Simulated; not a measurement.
Structure: AlGa3Sb4 as one 8-atom ordering (P-4m2) on the zincblende lattice, at its r2SCAN minimum. It is tetragonal, P-4m2 (No. 115); a = 4.351 Å, c = 12.255 Å in the conventional setting, 29.00 Å³ an atom. Around Al lie 4 Sb at 2.67 Å; around Sb lie 2 Ga at 2.66 Å and 2 Al at 2.67 Å; around Ga lie 4 Sb at 2.66 Å; around Sb lie 4 Ga at 2.66 Å.

```
Al Sb Ga
1.0
     4.35065    0.00000    0.00000
     0.00000    4.35065    0.00000
     0.00000    0.00000   12.25498
Al Sb Ga
1 4 3
Direct
  0.00000 0.00000 0.00000
  0.00000 0.50000 0.12607
  0.50000 0.00000 0.37552
  0.00000 0.50000 0.62448
  0.50000 0.00000 0.87393
  0.50000 0.50000 0.25108
  0.00000 0.00000 0.50000
  0.50000 0.50000 0.74892
```

3 runs of a plane-wave code on this cell differ in the functional (and in the settings that go with it). Levels are in eV from each run's valence top; v1 is the last filled band, c1 the first empty one.

Run A, mean stress +0.1 GPa (compression positive):
```tsv
point	v2	v1	c1	c2
Γ	-0.04	0.00	1.02	1.57
X	-1.18	-1.14	1.02	1.39
M	-2.67	-2.66	1.41	1.73
```

Run B, mean stress 0.0 GPa (compression positive):
```tsv
point	v2	v1	c1	c2
Γ	-0.01	0.00	0.69	1.26
X	-1.14	-1.10	0.70	1.10
M	-2.55	-2.55	1.10	1.47
```

Run C, mean stress +1.7 GPa (compression positive):
```tsv
point	v2	v1	c1	c2
Γ	-0.01	0.00	0.28	1.03
X	-1.08	-1.05	0.41	0.78
M	-2.44	-2.43	0.89	1.22
```

Problem. Match the runs to PBE, r2SCAN, HSE06.

Solution. A is HSE06, B is r2SCAN, C is PBE. In order of the gap: PBE 0.28, r2SCAN 0.69, HSE06 1.02 eV.

All values are calculated for a non-magnetic cell, which may be hypothetical.

Spin-orbit coupling is left out, which matters wherever the heavy atoms make up the band edges.

The program warns that its thresholds are loose for a hybrid's stress.

The meshes of the hybrids are coarse, so their gaps aren't converged to the digits shown.

Wall time of the runs with 8 atoms in the input: r2SCAN single point, 18 s; PBE band structure, 23 s; PBE relaxation, 28 s; r2SCAN relaxation, 65 s; HSE06 single point, 2.9 min. They ran on 4 threads of Arm Neoverse V1. Launch command: `dft run input.yaml --threads 4 --pin off --max-ram 6451MiB --backend cpu --events-out ev --progress --plain --runs-dir out`. This isn't a like-for-like benchmark. The hosts were shared, so the times are rough. The program was a development build.
